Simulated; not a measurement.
Method: PBE with spin–orbit coupling; two-component spinors; PAW, 420 eV, 8×8×4 k-mesh, Gaussian smearing of 0.05 eV. The datasets are the program's generated set soft_2.

The calculation on ZrGeX, where X is one element, gave:

```json
{"Space group": "P4/nmm (No. 129)", "Conventional cell": "a = 3.812 Å, b = 3.812 Å, c = 9.361 Å, α = 90.00°, β = 90.00°, γ = 90.00°", "Volume": "22.67 Å³/atom", "Band gap": "zero (semimetal)", "Density of states at the Fermi level": "about 0.02 states/(eV·atom) (so small a value isn't resolved on this mesh)", "Magnetic state": "non-magnetic", "Site spin moments": "none", "Formation energy from the elements (0 K, uncorrected)": "-0.79 eV/atom"}
```

Sites: Zr on 2c, Ge on 2a, X on 2c.

Q: Which element is X?
A. Sn
B. Te
C. I
D. Sb

A: B. X is Te, so the compound is ZrGeTe.

The Crystallography Open Database holds a cell of this formula and space group, from which this one stands far in volume, proportions or bonds. The database's entry of this formula in the relaxed cell's space group, P4/nmm, has axes of 3.866 × 3.866 × 8.599 Å and 21.42 Å³/atom (1964), the relaxed one 3.812 × 3.812 × 9.361 Å and 22.67.

The structure is layered, and this functional has no dispersion term, so the layers' spacing is poorly fixed, often too long, and so is what hangs on it.

Cost: the run behind this (6 atoms in its input, 2 SCF iterations) took 6.5 min of wall time on 4 threads of Arm Neoverse V2, with a peak memory of 2.9 GiB. Launch command: `dft run input.yaml --threads 4 --pin off --max-ram 7168MiB --backend cpu --events-out ev --progress --plain --runs-dir out`. The host was shared, so the time is rough. The program was a development build.
